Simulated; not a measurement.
# Calculated O-17 NMR of the central transition for SeO2

Cell: an entry of the Crystallography Open Database (COD) whose atoms were relaxed with PBE, the cell held.

Space group Pmc2_1 (No. 26); a = 5.0710, b = 4.4832, c = 14.9672 Å.

| site | Wyckoff | site symmetry | x | y | z |
| --- | --- | --- | --- | --- | --- |
| Se1 | 2b | m.. | 0.5000 | 0.0392 | 0.0036 |
| Se3 | 2b | m.. | 0.5000 | 0.5108 | 0.2516 |
| Se5 | 2a | m.. | 0.0000 | 0.0982 | 0.6906 |
| Se7 | 2a | m.. | 0.0000 | 0.3415 | 0.4387 |
| O9 | 2b | m.. | 0.5000 | 0.5999 | 0.4853 |
| O11 | 4c | 1 | 0.2499 | 0.6182 | 0.1705 |
| O15 | 2a | m.. | 0.0000 | 0.4748 | 0.3362 |
| O17 | 2a | m.. | 0.0000 | 0.0390 | 0.0886 |
| O19 | 4c | 1 | 0.2510 | 0.0581 | 0.4202 |
| O23 | 2b | m.. | 0.5000 | 0.1532 | 0.2275 |

One atom of each set is listed.

Method: Kohn–Sham DFT, r2SCAN, plane waves and PAW, scalar-relativistic, 500 eV cutoff, Γ-centred 5×5×2 k-points, Fermi–Dirac smearing 0.02 eV.

O-17 has I = 5/2 and Q = -25.58 mb (Pyykkö 2018); at 28.2 T its Larmor frequency is ν₀ = 162.8 MHz. Only the quadrupole interaction is simulated: positions count from each site's isotropic chemical shift, and J coupling is left out, as are shift anisotropy and dipolar coupling, which fast spinning averages.

**Question.** Simulate the second-order pattern (fast magic-angle spinning, Gaussian broadening 0.2 kHz) of site O15 (1 Se at 1.65 Å).

**Answer.** The calculation gives C_Q = -8.87 MHz and η = 0.32, so ν_Q = 1.33 MHz and the centre of gravity lies at -18.4 ppm (-3.00 kHz).

(offset (kHz), height): (-7.743, 0), (-7.545, 0), (-7.348, 5), (-7.150, 8), (-6.952, 8), (-6.754, 8), (-6.557, 8), (-6.359, 8), (-6.161, 8), (-5.964, 9), (-5.766, 9), (-5.568, 9), (-5.370, 18), (-5.173, 34), (-4.975, 39), (-4.777, 43), (-4.580, 49), (-4.382, 63), (-4.184, 94), (-3.986, 82), (-3.789, 67), (-3.591, 62), (-3.393, 59), (-3.196, 58), (-2.998, 58), (-2.800, 58), (-2.602, 60), (-2.405, 64), (-2.207, 69), (-2.009, 82), (-1.811, 100), (-1.614, 82), (-1.416, 68), (-1.218, 60), (-1.021, 55), (-0.823, 51), (-0.625, 45), (-0.427, 15), (-0.230, 0), (-0.032, 0)

At O15 V_zz points along its bond to Se (within 2°).

The largest force is 0.9 eV/Å, so the atoms aren't at the calculated equilibrium and relaxing them would move these values. The database entry as given showed forces above 3 eV/Å or a pressure above 30 GPa, though relaxing it moves no atom far.

The run took 4.7 min of wall time (4.7 min of CPU time) and 1.5 GiB at its peak, on 1 thread of Arm Neoverse V2 (aarch64; 8 cores open to the job, memory cap 3.0 GiB, no GPU), a shared host with a load of 0.6 a core.
